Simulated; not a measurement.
TlBiS2 as one 4-atom ordering (R-3m) on the rocksalt lattice, relaxed with r2SCAN, was run under altered settings. All numbers are computed, without spin polarisation but where a row says otherwise.

```
CELL_PARAMETERS angstrom
2.06149 1.19020 7.41825
-2.06149 1.19020 7.41825
0.00000 -2.38040 7.41825
ATOMIC_POSITIONS crystal
Tl 0.00000 0.00000 0.00000
Bi 0.50000 0.50000 0.50000
S 0.23694 0.23694 0.23694
S 0.76306 0.76306 0.76306
```

The base run's other keys:
```yaml
kpoints:
  mp_grid: { grid: [4, 4, 4] }
hamiltonian:
  xc: hse06
scf:
  occupations: { method: fixed }
  n_extra_bands: 5
```

It takes 15 iterations with 2113 plane waves at 420 eV and 13 k points, and leaves a mean stress of -0.34 GPa. The gap over this mesh is 0.914 eV. It ran on 4 threads of Arm Neoverse V1 (shared host).

Outcomes, with energy and stress as changes against the base:

| setting | outcome | ΔF (meV/atom) | Δ mean stress (GPa) | gap on the mesh (eV) | iterations | wall time |
| --- | --- | --- | --- | --- | --- | --- |
| PBE hybrid, exx coeff -0.2, omega 0.2078 1/Å | refused | – | – | – | – | 0.03 s |
| PBE hybrid, exx coeff -0.2, omega 0.3 1/Å | refused | – | – | – | – | 0.02 s |
| scf.occupations: cold 0.5 | converged | 0.0 | 0.0 | 0.914 | 26 | 38 s |
| kpoints.mp_grid.shift: [0.5, 0.5, 0.5] | converged | -0.2 | 0.0 | 1.173 | 15 | 32 s |

A dash marks a value that wasn't obtained or can't be compared. Stress is positive in compression. The base took 33 s.

- PBE hybrid, exx coeff -0.2, omega 0.2078 1/Å. It is rejected at once. Error: invalid value for `hamiltonian.xc.exx.coeff`: must be finite and in (0, 1]; got -0.2
- PBE hybrid, exx coeff -0.2, omega 0.3 1/Å. The program doesn't start. Error: invalid value for `hamiltonian.xc.exx.coeff`: must be finite and in (0, 1]; got -0.2
- kpoints.mp_grid.shift: [0.5, 0.5, 0.5]. The free energy moves by -0.2 meV an atom, the mean stress by 0.0 GPa and the gap on the mesh by +0.259 eV (to 1.173). The gap changes mostly because other points are sampled; a mesh that misses a band edge overestimates it.

Within 1 meV an atom, 0.1 GPa and 0.005 eV of the base stay: scf.occupations: cold 0.5.

Spin-orbit coupling is left out; in compounds of Pb, Bi, Tl or Hg it can lower a gap by up to about 1 eV, split its edges or invert the bands.

The stress of a hybrid is loosely converged in these runs.
